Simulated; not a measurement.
ZnSnP₂ as one 4-atom ordering (P-4m2) on the zincblende lattice (r2SCAN geometry), in the program:

```
Zn P Sn
1.0
     4.00522    0.00000    0.00000
     0.00000    4.00522    0.00000
     0.00000    0.00000    5.62997
Zn P Sn
1 2 1
Direct
  0.00000 0.00000 0.00000
  0.00000 0.50000 0.22692
  0.50000 0.00000 0.77308
  0.50000 0.50000 0.50000
```

G0W0@PBE with 339 empty bands, a screening cutoff of 140 eV and a 4×4×2 mesh (PAW, contour deformation) gives 1.024 eV over the mesh points, from a PBE gap of 0.556 eV; it sums over 357 bands with 343 plane waves in the screening and a wave cutoff of 420 eV. The G0W0 figures hold for the stated bands, cutoff and mesh and aren't extrapolated. These are computed values for a spin-unpolarised cell that may be hypothetical; none is a measurement.

Q: Estimate the gap with starting point r2SCAN.

A: 1.223 eV (+0.199 eV), from a Kohn-Sham gap of 0.855 eV.

Q: Estimate the gap with starting point HSE06.

A: 1.433 eV (+0.409 eV), from a Kohn-Sham gap of 1.315 eV.

No spin-orbit coupling is included; it can move band edges with weight on the heavy atoms by tenths of an eV.

With a shallow d shell on the cation, G0W0 converges slowly in bands and cutoff, so these values are in doubt.

Cost: 3 timed runs behind this (inputs of 4 atoms) took 57 to 99 s of wall time each, on 4 threads of Intel Xeon Platinum 8375C (Ice Lake). Launch command: `dft run input.yaml --threads 4 --pin off --max-ram 5529MiB --backend cpu --events-out ev --progress --plain --runs-dir out`. The hosts were shared with other jobs. The program was a development build.
